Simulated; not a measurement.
# SnO2 at a changed volume — electric field gradients

The cell is a diffraction structure from the COD, relaxed with PBE at fixed cell and then changed (volume scaled by 1.06, ions relaxed).

Space group P4_2/mnm (No. 136); a = 4.8309, c = 3.2490 Å.

```
site  Wyckoff  site symmetry       x       y       z
  Sn       2a           m.mm  0.0000  0.0000  0.0000
   O       4f           m.2m  0.3067  0.3067  0.0000
```

One atom of each set is listed.

Computed with an electronic-structure code: DFT, PBE, plane waves and PAW, scalar-relativistic, 420 eV cutoff, Γ-centred 7×7×9 k-points, Fermi–Dirac smearing 0.02 eV.

C_Q = eQV_zz/h, which is 24.18 MHz for Q = 1 b and V_zz = 10²¹ V/m²; η = (V_xx − V_yy)/V_zz. ν_Q = 3|C_Q|/[2I(2I − 1)].

¹⁷O: I = 5/2, Q = -25.58 mb. Quadrupole moments are those of Pyykkö's year-2017 table.

(1) What field gradients does the calculation give at each kind of site?

## Answers

(1) 

| site | atoms | first shell | C_Q (MHz) | η | ν_Q (MHz) |
| --- | --- | --- | --- | --- | --- |
| O | 4 | 3 Sn at 2.09–2.10 Å | 6.99 | 0.13 | 1.05 |

At O V_zz stands upright on the plane through its three neighbours (within 1°).

Sn has no stable isotope with a ground-state quadrupole moment in the table, so these sites are left out.

Without spin–orbit coupling (the program notes it for Sn) the gradients can shift by some per cent, and by up to a factor of two, as the program warns.

The run behind this (6 atoms in its input) needed 16 s of wall time on one thread of Intel Xeon 6975P-C (Granite Rapids), with a peak memory of 0.48 GiB. Launch command: `dft run input.yaml --threads 1 --pin off --max-ram 3072MiB --backend cpu --events-out ev --progress --plain --runs-dir out`. The host was shared, and the program was a development build.
